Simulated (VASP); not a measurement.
SiS2: single point with PBEsol

The system is SiS2.

```
Si S
1.0
     1.61326    0.93142    6.00994
    -1.61326    0.93142    6.00994
     0.00000   -1.86284    6.00994
Si S
1 2
Direct
  0.00000 0.00000 0.00000
  0.41364 0.41364 0.41364
  0.25303 0.25303 0.25303
```

The cell was built by a generator and needn't be a form met in nature.

* Program: VASP 6.6.1
* Task: single point
* Functional: PBEsol
* Potentials or basis: VASP PAW PBE potentials, release 64 (Si, S)
* Cutoff: 520 eV
* k mesh: 6 × 6 × 6
* Occupations: fermi-dirac, width 0.02 eV
* Spin: no spin polarisation
* Dipole correction: no
* Further INCAR settings: ALGO = Normal; EDIFF = 1e-07; NBANDS = 15

| Quantity | Value |
| --- | --- |
| Pressure | -0.5 GPa |
| Largest force | 0.130 eV/Å |
| Band gap on the k mesh | 0.03 eV, indirect (least direct gap 1.00 eV) |

Forces on the atoms (eV/Å):
```
Si   0.000  0.000  0.000
S    0.000  0.000  0.130
S    0.000  0.000 -0.130
```

Stress tensor (GPa, compression positive):
```
-1.06  0.00  0.00
 0.00 -1.06  0.00
 0.00  0.00  0.60
```

Levels at points of the mesh, in eV from the valence-band top:
| k point | band 6 | band 7 | band 8 | band 9 | band 10 | band 11 |
| --- | --- | --- | --- | --- | --- | --- |
| (0.00, 0.00, 0.00) | -1.49 | -0.09 | -0.09 | 1.60 | 3.85 | 3.85 |
| (0.50, 0.00, 0.00) | -3.48 | -1.57 | -1.04 | 0.17 | 1.23 | 4.00 |
| (0.50, 0.50, 0.00) | -3.56 | -1.50 | -1.37 | 0.38 | 1.51 | 3.72 |
| (0.50, 0.50, 0.50) | -1.61 | 0.00 | 0.00 | 2.22 | 3.81 | 3.81 |

It took 81 s on 1 thread of Intel(R) Xeon(R) Platinum 8259CL CPU @ 2.50GHz (Skylake/Cascade Lake), with other jobs on the host, peak memory 0.3 GiB.

Caveat: the PAW data sets were made with another functional, which shifts forces and pressure a little. A k mesh can miss the band edges.
